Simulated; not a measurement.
**ZnHgOs, a cell with a point defect**

```
Hg Os Zn
1.0
     3.44680   -0.00257    0.00243
    -0.00257    3.45389   -0.00161
     0.00297   -0.00197    4.21777
Hg Os Zn
1 1 1
Direct
  0.00575 0.00197 0.99904
  0.49760 0.49907 0.50199
  0.46898 0.61691 0.99310
```

The numbers come from plane-wave PAW DFT: r2SCAN, no spin polarisation, 500 eV, 5×5×4 (shifted by 0, 0.5, 0 steps) k points, fermi-dirac occupations (width 0.1 eV). Nothing was relaxed.

Task: Is the cell too large or too small?

Result: The pressure is 40.6 GPa (compression positive), so with the atoms held at these fractions the cell would first expand; the forces are large, so a full relaxation may end otherwise. The principal stresses 17.1, 48.6, 56.0 GPa differ, so its shape would change too.

Task: Is there a gap?

Result: It is a metal, with about 1.8 states/eV a cell as the mean within 0.25 eV of the Fermi level, mostly Os d (76 %).

Task: Which element gives electrons and which takes them?

Result: Bader charges in e: Zn +0.33, Hg +0.00, Os -0.33. In the mean Zn gives up most and Os takes most.

Task: What is the formation energy?

Result: 2.50 eV an atom against the elements' usual phases (free molecules for gases, crystals otherwise, with no correction for O₂ or N₂), so at this geometry it isn't bound against them. Relaxing would lower it.

Task: Where is the largest force?

Result: The largest is on Hg1: 7.44 eV/Å, components (-3.63, 6.50, 0.16). It makes 159° with the line to a nearest neighbour, Zn3 at 2.08 Å, pointing away from it.

Origin: a cell with a point defect, so it need not be a known compound. Caveats: the k mesh is coarse if the cell is a metal; atoms or cell far from equilibrium.

The run behind this (3 atoms in its input) took 60 s (wall time) on 2 threads (processor not recorded). Command: `dft run input.yaml --threads 2 --pin off --max-ram 2560MiB --backend cpu --events-out ev --progress --plain --runs-dir out`. The program was a development build.
